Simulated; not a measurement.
The calculation used DFT PBE, scalar-relativistic, plane waves, PAW. All cells share a 420 eV cutoff and Γ-centred k meshes spaced at most about 0.3 Å⁻¹ (about 0.25 or finer for metals, 2π included). No spin polarisation.

Temperature and zero-point effects are left out.

Two relaxed structures of Ga3P:

A.

Space group P3m1 (No. 156). a = 3.901 Å, b = 3.901 Å, c = 12.620 Å, α = 90.00°, β = 90.00°, γ = 120.00°
```
atom  site  symmetry       x       y       z
  Ga    1a       3m.  0.0000  0.0000  0.2119
  Ga    1b       3m.  0.3333  0.6667  0.4656
  Ga    1c       3m.  0.6667  0.3333  0.9516
  Ga    1a       3m.  0.0000  0.0000  0.6790
  Ga    1b       3m.  0.3333  0.6667  0.7963
  Ga    1c       3m.  0.6667  0.3333  0.5679
   P    1b       3m.  0.3333  0.6667  0.2754
   P    1a       3m.  0.0000  0.0000  0.0223
```

B.

Space group P6_3/mmc (No. 194). a = 3.665 Å, b = 3.665 Å, c = 13.626 Å, α = 90.00°, β = 90.00°, γ = 120.00°
```csv
atom,site,symmetry,x,y,z
Ga,2b,-6m2,0.0000,0.0000,0.2500
Ga,4f,3m.,0.3333,0.6667,0.8959
P,2a,-3m.,0.0000,0.0000,0.0000
```

**Question.** Which would you expect to be lower, and how large is the difference?

**Answer.** A is lower, by 78 meV/atom. A has space group P3m1 (No. 156), 20.8 Å³/atom and no gap on its mesh; B has space group P6_3/mmc (No. 194), 19.8 Å³/atom and no gap. Counting Ga atoms around P (those within 1.25 times the shortest such distance or 1.15 times the sum of covalent radii, 1.27 where that leaves under three), A has P 4 and B has P 6. The lower one is the more open, so pressure narrows the difference. In A, Ga on its first site has 4 P at 2.39 Å and 12 Ga at 3.90–3.98 Å; around Ga on its second site lie 1 P at 2.40 Å and 3 Ga at 2.60 Å; around P on its first site lie 4 Ga at 2.39–2.40 Å; 5 more sites not described. In B, around Ga on a site of symmetry -6m2 lie 6 Ga at 2.90 Å, 2 P at 3.41 Å and 6 Ga at 3.67 Å; around Ga on a site of symmetry 3m lie 3 P at 2.55 Å and 3 Ga at 2.90 Å; around P lie 6 Ga at 2.55 Å and 2 Ga at 3.41 Å. Both come from invented guesses. The lowest form computed isn't among them: it has space group P-4m2 (No. 115), 22.5 Å³/atom and lies 40 meV/atom below the best shown.

Cells relaxed within their symmetry can be saddle points. Some candidate types were left out of the draw beforehand, so a known form may be missing.
